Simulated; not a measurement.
ZnCdS₂, ordered on the wurtzite lattice (P3m1) with 4 atoms a cell at its r2SCAN geometry. One HSE06 run serves as the base. The settings are then varied one at a time, some on purpose to values that make no sense. Doubtful ones may also carry a cap on iterations. All numbers are computed, and spin polarisation is off unless an edit sets a moment.

Base input:
```yaml
crystal:
  lattice:
    - [3.9653043029, 0.0, 0.0]
    - [-1.9826521514, 3.43405426, 0.0]
    - [0.0, 0.0, 6.5750963367]
  atoms:
    - { symbol: Zn, position: [0.3333333333, 0.6666666667, -0.0007104825] }
    - { symbol: Cd, position: [0.6666666667, 0.3333333333, 0.5061328556] }
    - { symbol: S, position: [0.3333333333, 0.6666666667, 0.3530903317] }
    - { symbol: S, position: [0.6666666667, 0.3333333333, 0.891487295] }
kpoints:
  mp_grid: { grid: [6, 6, 2] }
hamiltonian:
  xc: hse06
scf:
  occupations: { method: fixed }
  n_extra_bands: 5
output:
  forces: true
  stress: true
  eigenvalues: true
  write_density: true
  write_potential: true
  elf: true
  volumetric_format: npy
```

Base results:
```
Basis set: ecut = 420 eV, 1761 PW (Γ)
Symmetry: 6 space group operations
Space group: P3m1 (ITA 156)
k-points: 14 of 72 (time reversal used)
Exchange kernel: α = 0.2500, screened, ω = 0.2079 Å⁻¹, Wigner–Seitz truncation, v(0) = 1032.0750 eV·Å³, q-mesh 6×6×2
hybrid SCF converged: 3 outer / 14 inner (+3 warm-up)
Free energy (F): -13385.472223 eV
Fermi energy:    5.771921 eV
--- Forces (eV/Å), atoms counted from 1 ---
  atom   1  Zn      0.00000      0.00000    -0.02439
  atom   2  Cd      0.00000      0.00000    -0.01532
  atom   3  S       0.00000      0.00000      0.12931
  atom   4  S       0.00000      0.00000    -0.08962
--- Stress (GPa, compression-positive) ---
        0.781156       0.000000       0.000000
        0.000000       0.781156       0.000000
        0.000000       0.000000       0.630362
  P = ⅓ Tr σ = 0.7309 GPa (7.309 kbar)
```
The gap over this mesh is 2.491 eV.

Command: `dft run input.yaml --threads 4 --pin off --max-ram 3686MiB --backend cpu --events-out ev --progress --plain --runs-dir out`. Wall time 47 s on 4 threads of Arm Neoverse N1 (shared host), load about 0.9 per core; peak host memory 1.7 GiB.

**Question.** The input is altered as follows. How does the run end?
```yaml
hamiltonian:
  xc: { exchange: pbe, correlation: pbe, exx: { coeff: 0.05, omega: 0.5 } }
```

**Answer.** That is 5 % exact exchange, screened with ω = 0.5 1/Å, against HSE06's 25 % screened at 0.208 1/Å. The mean stress moves by +0.9 GPa and the gap on the mesh by -0.981 eV (to 1.511). Totals of different functionals aren't comparable.
Lines that differ from the base's log, and the results:
```
Exchange kernel: α = 0.0500, screened, ω = 0.5000 Å⁻¹, Wigner–Seitz truncation, v(0) = 180.9512 eV·Å³, q-mesh 6×6×2
hybrid SCF converged: 2 outer / 10 inner (+3 warm-up)
Free energy (F): -13381.329353 eV
Fermi energy:    6.365083 eV
--- Forces (eV/Å), atoms counted from 1 ---
  atom   1  Zn      0.00000      0.00000    -0.03183
  atom   2  Cd      0.00000      0.00000      0.02036
  atom   3  S       0.00000      0.00000      0.04983
  atom   4  S       0.00000      0.00000    -0.03830
--- Stress (GPa, compression-positive) ---
        1.626287       0.000000       0.000000
        0.000000       1.626287       0.000000
        0.000000       0.000000       1.592502
  P = ⅓ Tr σ = 1.6150 GPa (16.150 kbar)
--- Band table (eV; the first three rows and the last of 14) ---
  k-point 0: bands = […, 1.4044, 5.3813, 5.3813, 6.1154, 6.3651, 6.3651, 7.8760, 9.4583, 12.7259, 12.7259, …]
  k-point 1: bands = […, 3.4427, 3.5936, 5.5895, 5.5895, 6.1215, 6.1215, 9.2349, 9.8961, 11.9556, 12.8901, …]
  k-point 2: bands = […, 1.6189, 4.2664, 5.0467, 5.1338, 5.9736, 6.1741, 9.0033, 10.2970, 12.1438, 13.1729, …]
  k-point 13: bands = […, 1.6663, 2.2240, 3.3377, 3.8977, 4.9422, 5.0929, 10.6341, 10.8765, 12.1589, 12.8325, …]
```

**Question.** These lines are set or replaced. What follows?
```yaml
scf:
  mixing: { beta: 1.0 }
  max_iter: 65
```

**Answer.** It converges in 19 iterations against the base's 17. The result is the base's, as it should be for a key that only affects how the solution is found.

**Question.** The input is altered as follows. How does the run end?
```yaml
hamiltonian:
  xc: { exchange: pbe, correlation: pbe, exx: { coeff: 0.3 } }
```

**Answer.** That is 30 % exact exchange, at all ranges, against HSE06's 25 % screened at 0.208 1/Å. The mean stress moves by -0.4 GPa and the gap on the mesh by +1.029 eV (to 3.521). Totals of different functionals aren't comparable.
```
hybrid SCF converged: 3 outer / 16 inner (+3 warm-up)
Free energy (F): -13386.290555 eV
Fermi energy:    5.191810 eV
--- Forces (eV/Å), atoms counted from 1 ---
  atom   1  Zn      0.00000      0.00000    -0.01954
  atom   2  Cd      0.00000      0.00000    -0.02447
  atom   3  S       0.00000      0.00000      0.14212
  atom   4  S       0.00000      0.00000    -0.09820
--- Stress (GPa, compression-positive) ---
        0.398524       0.000000       0.000000
        0.000000       0.398524       0.000000
        0.000000       0.000000       0.216512
  P = ⅓ Tr σ = 0.3379 GPa (3.379 kbar)
--- Band table (eV; the first three rows and the last of 14) ---
  k-point 0: bands = […, -0.1971, 4.1058, 4.1058, 4.9152, 5.1918, 5.1918, 8.7123, 10.3856, 13.7747, 13.7747, …]
  k-point 1: bands = […, 2.0256, 2.1746, 4.3311, 4.3311, 4.9244, 4.9244, 10.1884, 10.8213, 12.8709, 13.9437, …]
  k-point 2: bands = […, 0.0417, 2.9116, 3.7444, 3.9091, 4.7622, 4.9776, 9.8489, 11.2902, 13.1272, 14.1994, …]
  k-point 13: bands = […, 0.1336, 0.6600, 1.8736, 2.4518, 3.6350, 3.8163, 11.6425, 11.8193, 12.9874, 13.7395, …]
```

Spin-orbit coupling is left out.

The stress of a hybrid is loosely converged in these runs.

The meshes of the hybrids are coarse, so their gaps aren't converged to the digits shown.
